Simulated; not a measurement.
## ThP (zincblende structure)

Method: PBE with spin–orbit coupling; two-component spinors; PAW, 420 eV, Γ-centred 10×10×10 mesh, 0.05 eV Gaussian smearing; PAW files: the program's generated set soft_2.

```
CELL_PARAMETERS angstrom
0.00000 3.21530 3.21530
3.21530 0.00000 3.21530
3.21530 3.21530 0.00000
ATOMIC_POSITIONS crystal
Th 0.00000 0.00000 0.00000
P 0.25000 0.25000 0.25000
```

The start was a prototype's sites filled with these elements. The Crystallography Open Database lists the compound in space group Fm-3m (rock salt), so this is a trial structure.

Which orbitals carry the states at the Fermi level, and how many states are there?

Within 0.1 eV of it: Th 6d 63 %, Th 5f 21 % (shares among the projected shells). The density of states at the Fermi level is about 2.1 states/eV per cell, averaged over 0.3 eV.

Density of states (tetrahedra, averaged over 0.4 eV; states/eV per cell of 2 atoms; energy in eV from the Fermi level; projections on Löwdin-orthogonalised atomic orbitals, summed over sites):

```
    E  total  Th 6d  P 3p  Th 5f j=5/2  Th 5f j=7/2  Th 7s
-4.45    0.0    0.0   0.0          0.0          0.0    0.0
-4.05    1.0    0.3   0.5          0.0          0.0    0.1
-3.65    2.6    0.7   1.4          0.0          0.0    0.3
-3.25    2.5    0.7   1.4          0.0          0.1    0.2
-2.85    4.6    1.5   2.7          0.1          0.1    0.1
-2.45    2.6    0.7   1.6          0.1          0.1    0.0
-2.05    1.5    0.3   1.0          0.1          0.1    0.0
-1.65    0.2    0.0   0.2          0.0          0.0    0.0
-1.25    0.0    0.0   0.0          0.0          0.0    0.0
-0.85    0.0    0.0   0.0          0.0          0.0    0.0
-0.45    0.9    0.7   0.0          0.0          0.0    0.0
-0.05    2.3    1.5   0.1          0.2          0.2    0.1
 0.35    1.8    0.7   0.1          0.4          0.3    0.2
 0.75    5.1    1.9   0.2          2.0          0.7    0.1
 1.15    7.3    1.1   0.1          4.4          1.4    0.0
 1.55    6.8    0.9   0.1          3.4          2.3    0.0
```

The calculation's cell holds 17 valence electrons, an odd number. Without magnetic order each Kramers pair of bands takes two, so one stays part-filled and the crystal must be a metal. (Only strong correlation, outside this picture, could make a Mott insulator of it.) A formal count (Th⁴⁺, P³⁻) leaves 1 electron a formula unit beyond the anions' closed shells. It goes into the bands above the anion p states, which fits the metal found.

Timing: the run behind this (2 atoms in its input, 2 SCF iterations) took 32 s of wall time on 4 threads (processor not recorded). The program was a development build.
